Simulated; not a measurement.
Level of theory: DFT PBE, scalar-relativistic, plane waves, PAW. All cells share a 420 eV cutoff and Γ-centred k meshes spaced at most about 0.3 Å⁻¹ (about 0.25 or finer for metals, 2π included). No spin polarisation in the final relaxations.

These are static total energies at zero pressure. All come from trial cells, and lower structures may exist. The sheets are periodic along a and b; c holds vacuum.

**Question.** Order these relaxed structures of SbP by energy, lowest first, with the energy over the lowest of them.
A. Layer group p4/nmm (No. 64), a = 4.689 Å, b = 4.689 Å, γ = 90.0°, thickness 2.58 Å between the outermost nuclei. Sb at height 2.58 Å has 4 P at 2.68 Å; P at height 1.29 Å has 4 Sb at 2.68 Å.
B. Layer group p3m1 (No. 69), a = 3.733 Å, b = 3.733 Å, γ = 120.0°, thickness 1.43 Å between the outermost nuclei. Sb at height 1.43 Å has 3 P at 2.59 Å; P at height 0.00 Å has 3 Sb at 2.59 Å.

**Answer.** B (0 meV/atom), A (148 meV/atom). Forms: B p3m1; A p4/nmm. Counting P atoms around Sb (those within 1.25 times the shortest such distance or 1.15 times the sum of covalent radii): B has Sb 3; A has Sb 4. Even the lowest lies +0.13 eV/atom against the elements.

These runs have no spin–orbit coupling, which can matter for Sb. Cells relaxed within their symmetry can be saddle points. Some structure types and database cells were kept out of the candidates from the start, so a known form may be missing.

Cost: of two of the runs behind this (PBE cell relaxation; inputs of 2 to 4 atoms), the shorter needed 50 s of wall time and the longer 3 min, on one thread of Intel Xeon Platinum 8259CL (Skylake/Cascade Lake). Launch command: `dft run input.yaml --threads 1 --pin off --max-ram 2048MiB --backend cpu --events-out ev --progress --plain --runs-dir out`. The hosts were shared with other jobs. The program was a development build.
